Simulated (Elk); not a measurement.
# A metal with nuclear charge 75.00 (Re)

Elk 11.2.3 (with local patches), all-electron APW+lo, PBE, scalar-relativistic bands, R·Kmax = 7.5, lmax = 8, energies extrapolated to zero smearing, Fermi–Dirac smearing of 0.054 eV, spheres of 2.36 bohr, meshes bcc 18×18×18, fcc 17×17×17, hcp 16×16×9; all structures at 14.06 Å³/atom, hcp at c/a = 1.62. For eight real non-magnetic metals such differences agreed with a second LAPW code within 2 meV/atom on the same meshes, but the meshes themselves leave up to 10 meV/atom. N(EF) comes from the interpolated density of states. The volume was set, not relaxed.

Which structure is lowest at this volume?

hcp, 73 meV/atom below fcc:

| structure | E − E(bcc, no spin) (meV/atom) | N(EF), interpolated DOS (states/eV/atom) |
| --- | --- | --- |
| bcc | 0.0 | 1.00 |
| fcc | -266.6 | 0.79 |
| hcp | -339.5 | 0.72 |

Cost: 3 timed runs behind this took 29 to 70 s of wall time each, on one thread of Arm Neoverse V1. Launch command: `OMP_NUM_THREADS=1 elk`. The hosts were shared, so the times are rough.
